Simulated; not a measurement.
All numbers below come from DFT PBE, scalar-relativistic, plane waves, PAW. All cells share a 420 eV cutoff and Γ-centred k meshes spaced at most about 0.3 Å⁻¹ (about 0.25 or finer for metals, 2π included). No spin polarisation.

Temperature and zero-point effects are left out.

**Question.** Order these relaxed structures of Cd2SeS by energy, lowest first, with the energy over the lowest of them.
A. Space group C2/m (No. 12), monoclinic, a = 5.664 Å, b = 9.003 Å, c = 4.254 Å, β = 112.8°. Cd is surrounded by 2 S at 2.72 Å, 1 Se at 2.81 Å, 2 Cd at 3.05 Å, 2 Se at 3.30 Å and 1 Cd at 3.38 Å; Se is surrounded by 2 S at 2.81 Å, 2 Cd at 2.81 Å and 4 Cd at 3.30 Å; S has 4 Cd at 2.72 Å and 2 Se at 2.81 Å.
B. Space group R3m (No. 160), trigonal, a = 4.284 Å, c = 21.015 Å. Around Cd on its first site lie 3 S at 2.60 Å and 1 Se at 2.68 Å; around Cd on its second site lie 1 S at 2.57 Å and 3 Se at 2.66 Å; Se is surrounded by 4 Cd at 2.66–2.68 Å; S has 4 Cd at 2.57–2.60 Å.
C. Space group R3m (No. 160), trigonal, a = 4.329 Å, c = 24.918 Å. Around Cd on its first site lie 3 Se at 2.58 Å; Cd on its second site is surrounded by 3 S at 2.54 Å and 1 Se at 3.15 Å; around Se lie 3 Cd at 2.58 Å and 1 Cd at 3.15 Å; S has 3 Cd at 2.54 Å.
D. Space group P4/mmm (No. 123), tetragonal, a = 5.180 Å, c = 3.527 Å. Around Cd lie 2 Se at 2.59 Å and 4 S at 3.13 Å; Se has 4 Cd at 2.59 Å; S has 8 Cd at 3.13 Å and 2 S at 3.53 Å.

**Answer.** B (0 meV/atom), C (215 meV/atom), D (518 meV/atom), A (590 meV/atom). Counting S or Se atoms around Cd (for each partner element, those within 1.25 times its shortest distance or 1.15 times the sum of covalent radii, where it is the nearest in units of that sum or under 1.3; a plus sign parts groups by distance over the sum of covalent radii; a slash parts the counts of unlike sites): B has Cd 4; C has Cd 3/3+1; D has Cd 2+4; A has Cd 3+2. All come from invented guesses. Shaken at random and relaxed again, B came back. Shaken at random and relaxed again, C came back.

No dispersion correction is applied, so the spacing and binding between layers, chains or molecules are poorly described (R3m at 33.7 Å³/atom), and this can change margins and order among such cells. Cells without such a test can be saddle points. Some candidate types were left out of the draw beforehand, so a known form may be missing.
